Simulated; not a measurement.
# LuSe in the zincblende structure

Computed with an electronic-structure code (plane waves, PAW, 500 eV cutoff): r²SCAN, scalar-relativistic, no spin polarisation, Γ-centred 10×10×10 mesh, 0.05 eV Gaussian smearing; PAW files: the program's generated set soft_2.

```
CELL_PARAMETERS angstrom
0.00000 3.10521 3.10521
3.10521 0.00000 3.10521
3.10521 3.10521 0.00000
ATOMIC_POSITIONS crystal
Lu 0.00000 0.00000 0.00000
Se 0.25000 0.25000 0.25000
```

The start was a prototype's sites filled with these elements. The Crystallography Open Database lists the compound in space group Fm-3m (rock salt), so this is a trial structure.

The cell is relaxed to zero pressure at this level.

The cell has space group F-43m (read at 0.01 Å). In it the stress is 0.00, 0.00, 0.00, 0.00, 0.00, 0.00 GPa and the largest force component 0.000 eV/Å. Each change below starts from this cell, without further relaxation. Stress is in GPa, positive in compression, in the order xx, yy, zz, yz, xz, xy; energies are counted from the cell above and are free energies with the smearing's entropy, which match forces and stress in a metal.

Problem. What happens when atom 1 (Lu) is moved by 0.12 Å along z?

Solution. The energy changes by 53.0 meV per cell, and the force on it along the shift is -0.874 eV/Å (−F/u = 7.28 eV/Å²). Stress: 0.47, 0.47, 0.15, 0.00, 0.00, 3.53.
```tsv
atom	Fx (eV/Å)	Fy	Fz
Lu1	0.000	0.000	-0.874
Se2	0.000	0.000	0.874
```
In a harmonic crystal the energy would rise by −½F·u = ½ × 7.28 × 0.12² eV = 52.4 meV, which matches.

Problem. What stress follows from an engineering strain of -1 % in xx, atoms carried along?

Solution. 0.82, 0.53, 0.53, 0.00, 0.00, 0.00 GPa; the energy changes by 1.5 meV per cell.
The change of the stress over the strain gives a clamped-atom stiffness of about 83 GPa for this component, a secant value that lies under the elastic constant in tension and over it in compression, by several per cent for each per cent of strain.
In a harmonic crystal the energy would rise by V(½Cε² − σ₀ε), with σ₀ the stress of the unstrained cell, = 1.5 meV, which matches.

Problem. All atoms and the cell are disturbed at random:
```xyz
2
Lattice="-0.0046 3.0540 3.0590 3.0675 0.0014 3.0530 3.1424 3.1230 -0.0735" Properties=species:S:1:pos:R:3 pbc="T T T"
Lu   -0.0669   -0.0194    0.0435
Se    1.6183    1.5640    1.4661
```
Give the energy change, the stress and the forces.

Solution. 53.8 meV per cell; stress 0.47, 1.01, 0.86, -2.94, -0.13, 1.49 GPa.
```
atom  Fx (eV/Å)      Fy      Fz
 Lu1      0.765   0.127  -0.421
 Se2     -0.765  -0.127   0.421
```

No spin–orbit coupling, a notable omission for heavy elements. The cell is a metal with an odd number of electrons, and spin polarisation wasn't tried.

Run times: 4 timed runs behind this (r2SCAN single point; inputs of 2 atoms) took 24 s to 1.8 min of wall time each, on 2 threads of Arm Neoverse V2. Launch command: `dft run input.yaml --threads 2 --pin off --max-ram 2662MiB --backend cpu --events-out ev --progress --plain --runs-dir out`. The hosts were shared, so the times are rough. The program was a development build.
